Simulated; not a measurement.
O-17 NMR of the central transition in SnO

Cell: a COD entry whose atoms were relaxed with PBE, the cell held.

```
Sn O
1.0
     2.50000   -2.86000    0.00000
     2.50000    2.86000    0.00000
     0.00000    0.00000   11.12000
Sn O
4 4
Direct
  0.00006 0.99994 0.98582
  0.99994 0.00006 0.48582
  0.49968 0.50032 0.27117
  0.50032 0.49968 0.77117
  0.99981 0.50000 0.37851
  0.00019 0.50000 0.87851
  0.50000 0.00019 0.37851
  0.50000 0.99981 0.87851
```

Atoms are numbered from 1 in the order listed; like atoms form one site, named after its first atom.

The numbers come from a DFT calculation (LDA, plane waves and PAW, scalar-relativistic, 420 eV cutoff, Γ-centred 8×8×3 k-points, Fermi–Dirac smearing 0.02 eV).

O-17 has I = 5/2 and Q = -25.58 mb (Pyykkö 2018); at 11.7 T its Larmor frequency is ν₀ = 67.6 MHz. Only the quadrupole interaction is simulated: positions count from each site's isotropic chemical shift, and J coupling is left out, as are shift anisotropy and dipolar coupling, which fast spinning averages.

Simulated pattern of one O site (fast magic-angle spinning, Gaussian broadening 0.09 kHz):

```json
{"offset (kHz)": "-2.285", "height": "0"}
{"offset (kHz)": "-2.211", "height": "2"}
{"offset (kHz)": "-2.136", "height": "7"}
{"offset (kHz)": "-2.062", "height": "9"}
{"offset (kHz)": "-1.987", "height": "9"}
{"offset (kHz)": "-1.913", "height": "10"}
{"offset (kHz)": "-1.838", "height": "10"}
{"offset (kHz)": "-1.764", "height": "10"}
{"offset (kHz)": "-1.689", "height": "15"}
{"offset (kHz)": "-1.615", "height": "30"}
{"offset (kHz)": "-1.540", "height": "37"}
{"offset (kHz)": "-1.466", "height": "41"}
{"offset (kHz)": "-1.391", "height": "46"}
{"offset (kHz)": "-1.317", "height": "56"}
{"offset (kHz)": "-1.242", "height": "87"}
{"offset (kHz)": "-1.168", "height": "100"}
{"offset (kHz)": "-1.093", "height": "80"}
{"offset (kHz)": "-1.019", "height": "72"}
{"offset (kHz)": "-0.944", "height": "70"}
{"offset (kHz)": "-0.870", "height": "70"}
{"offset (kHz)": "-0.795", "height": "73"}
{"offset (kHz)": "-0.721", "height": "80"}
{"offset (kHz)": "-0.646", "height": "98"}
{"offset (kHz)": "-0.572", "height": "98"}
{"offset (kHz)": "-0.497", "height": "77"}
{"offset (kHz)": "-0.423", "height": "66"}
{"offset (kHz)": "-0.348", "height": "59"}
{"offset (kHz)": "-0.274", "height": "54"}
{"offset (kHz)": "-0.199", "height": "50"}
{"offset (kHz)": "-0.125", "height": "33"}
{"offset (kHz)": "-0.050", "height": "5"}
{"offset (kHz)": "0.024", "height": "0"}
```

Task: Which |C_Q| and η does the pattern imply?

Result: The pattern spans 2.08 kHz before broadening and its centre of gravity is at -0.896 kHz, which fixes P_Q; the places of the horns and steps fix η. That gives P_Q = 3.18 MHz, |C_Q| = 3.09 MHz and η = 0.42. The sign of C_Q can't be read from the pattern.

At this cell the LDA pressure is -4 GPa (principal stresses up to 13 GPa in size), so it isn't the equilibrium cell of LDA. The largest force is 0.7 eV/Å, so the atoms aren't at the calculated equilibrium and relaxing them would move these values. Without spin–orbit coupling (the program notes it for Sn) the gradients can shift by some per cent, and by up to a factor of two, as the program warns. The database positions were far from equilibrium, so the relaxed structure may not be the compound's real one.

The run behind this (8 atoms in its input) took 21 s (wall time) on one thread of Intel Xeon 6975P-C (Granite Rapids), with a peak memory of 0.52 GiB. The command was `dft run input.yaml --threads 1 --pin off --max-ram 3072MiB --backend cpu --events-out ev --progress --plain --runs-dir out`. The host was shared with other jobs. The program was a development build.
